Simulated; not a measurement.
Method: DFT PBE, scalar-relativistic, plane waves, PAW. Settings: cutoff 420 eV, Γ-centred meshes spaced at most about 0.3 Å⁻¹, and about 0.25 Å⁻¹ or finer for metals (2π included), Gaussian smearing. Spin is collinear in cells that carry moments; the others ran without spin or lost their moments.

All energies are static (0 K, no zero-point motion).

Two forms of CoSi4Ru3 were relaxed alike.

A. (parallel moments up to 0.7 μB)

```xyz
8
Lattice="4.1246 0.0000 0.0000 0.0000 4.1246 0.0000 0.0000 0.0000 5.7983" Properties=species:S:1:pos:R:3 pbc="T T T"
Si    0.0000    2.0623    1.4227
Si    0.0000    2.0623    4.3756
Si    2.0623    0.0000    1.4227
Si    2.0623    0.0000    4.3756
Co    2.0623    2.0623    0.0000
Ru    0.0000    0.0000    2.8991
Ru    2.0623    2.0623    2.8991
Ru    0.0000    0.0000    0.0000
```

B. (no moments)

```xyz
8
Lattice="2.9222 0.0000 0.0000 0.0000 2.9222 0.0000 0.0000 0.0000 11.4335" Properties=species:S:1:pos:R:3 pbc="T T T"
Co    0.0000    0.0000    0.0000
Si    1.4611    1.4611    1.3010
Si    1.4611    1.4611    4.2485
Si    1.4611    1.4611    7.1850
Si    1.4611    1.4611   10.1325
Ru    0.0000    0.0000    2.7697
Ru    0.0000    0.0000    5.7168
Ru    0.0000    0.0000    8.6639
```

Task: Which arrangement of the elements on these sites is preferred, and by what margin?

Result: B is lower, by 38 meV/atom. The two share one framework of sites and differ in which element sits where. A has space group P4/mmm (No. 123), 12.3 Å³/atom and no gap on its mesh; B has space group P4/mmm (No. 123), 12.2 Å³/atom and no gap. Counting Si atoms around Co and Ru (those within 1.25 times the shortest such distance or 1.15 times the sum of covalent radii, 1.27 where that leaves under three), A and B both have Co 8, Ru 8. Their magnetic states differ too. Both come from invented guesses. Shaken at random and relaxed again, B came back.

The magnetic state reached may not be the lowest.
